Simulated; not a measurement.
Recipe of this trial structure of V₂O₅: 5-connected net, bridging atoms on its edges, bridges bent (P-62m, No. 189). Its size is a rough estimate.

```yaml
crystal:
  lattice:
    - [6.99268, 0.00000, 0.00000]
    - [-3.49634, 6.05583, 0.00000]
    - [0.00000, 0.00000, 4.20809]
  atoms:
    - { symbol: V, position: [0.33333, 0.66667, 0.50000] }
    - { symbol: V, position: [0.66667, 0.33333, 0.50000] }
    - { symbol: O, position: [0.33333, 0.66667, 0.00000] }
    - { symbol: O, position: [0.00000, 0.55005, 0.50000] }
    - { symbol: O, position: [0.44995, 0.44995, 0.50000] }
    - { symbol: O, position: [0.55005, 0.00000, 0.50000] }
    - { symbol: O, position: [0.66667, 0.33333, 0.00000] }
```

The calculation used an electronic-structure code, DFT PBE, scalar-relativistic, plane waves, PAW. Cutoff 420 eV, Gaussian smearing, Γ-centred meshes. Cell and atoms relax first on a coarse mesh and then on a converged one. In between, the cell is made exact in the group found at 0.06 Å. The steps can't lower the symmetry of their start. Collinear spin, starting moments V 2.0 (×2) μB; they died out on the coarse mesh, so the last step has no spin.

A guess keeps its type if space group and coordination stay and the shape of the cell changes little (axis ratios within about 15 %, angles within 6°); the volume may change.

Problem. Does it keep its structure type, or change into something else?

Solution. It keeps its type. The symmetry stays P-62m (No. 189). The volume per atom shrinks by 34.6 %, from 25.5 to 16.6 Å³. The shortest distance goes from 2.05 Å (V–O) to 1.78 Å (V–O). The ratio c/a of the conventional cell changes by a factor of 1.00. Counting neighbours within 15 % of an atom's shortest distance, the start has O 2, V 5 and the end O 2, V 5.

The last run used a 6×6×10 mesh (in the run's order of axes) for its 7-atom cell and Gaussian smearing of 0.01 eV. No Hubbard U is applied to the 3d shell of V. Trial moments died out on the coarse mesh, so the last step has no spin; another magnetic start might hold. Symmetry constrained the relaxation, so the result can be a saddle point. Another cell of V2O5 relaxed alike, in Imm2, lies 165 meV/atom lower, so this cell isn't the stable form at this level.

Wall-clock times with 7 atoms in the input, where recorded: PBE single point, 26 s; PBE cell relaxation (4 runs), 12 s to 3.2 min each. They ran on one thread of AMD EPYC 9R45 (Zen 5) or Arm Neoverse V1. Launch command: `dft run input.yaml --threads 1 --pin off --max-ram 2560MiB --backend cpu --events-out ev --progress --plain --runs-dir out`. Each time covers all that its run computed. The hosts were shared with other jobs. The program was a development build.
